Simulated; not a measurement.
This input for UAs2-type CeTe2 was spoiled on purpose:

```yaml
crystal:
  lattice:
    - [4.5666929418, 0.0, 0.0]
    - [0.0, 4.5666929418, 0.0]
    - [0.0, 0.0, 8.8333175744]
  atoms:
    - { symbol: Ce, position: [0.5, 0.0, 0.2639180353] }
    - { symbol: Ce, position: [0.0, 0.5, 0.7360819647] }
    - { symbol: Te, position: [0.5, 0.0, 0.6329788466] }
    - { symbol: Te, position: [0.0, 0.5, 0.3670211534] }
    - { symbol: Te, position: [0.0, 0.0, 0.0] }
    - { symbol: Te, position: [0.5, 0.5, 0.0] }
basis:
  ecutwfc: 500
  ecutrho_ratio: 4
kpoints:
  mp_grid: { grid: [6, 6, 4] }
hamiltonian:
  Xc: r2scan
scf:
  occupations: { method: gaussian, width: 0.05 }
  max_iter: 60
output:
  forces: true
  stress: true
```

Launched as:
```sh
dft run input.yaml --threads 4 --pin off --max-ram 8192MiB --backend cpu --events-out ev --progress --plain --runs-dir out
```

What is wrong with it?

A misspelt key. Against the sound input: hamiltonian.xc: "xc" → "Xc" (the cap on iterations is only a precaution).

What the program printed:

```
Error: YAML parse error: error: line 19 column 3: unknown field `Xc`, expected one of xc, dispersion, noncollinear_xc, pseudopotentials, hubbard, deformation_potential_offset, integrals
  --> <input>:19:3
   |
```

The input was refused before any iteration. Cost: 0.02 s on 4 threads of AMD EPYC 9B45 (Zen 5) (shared host), peak memory 0.028 GiB. The run before the change (r²SCAN, 500 eV, 6×6×4 mesh) gave:

| run | P (GPa) | gap on the mesh (eV) | cell moment (μB) | largest force component (eV/Å) |
| --- | --- | --- | --- | --- |
| sound | 0.0 | metal | – | 0.007 |

The compound is reported in the structure type of the start.

Of that run: Spin polarisation wasn't allowed in this run, so with an open shell this may not be the ground state.
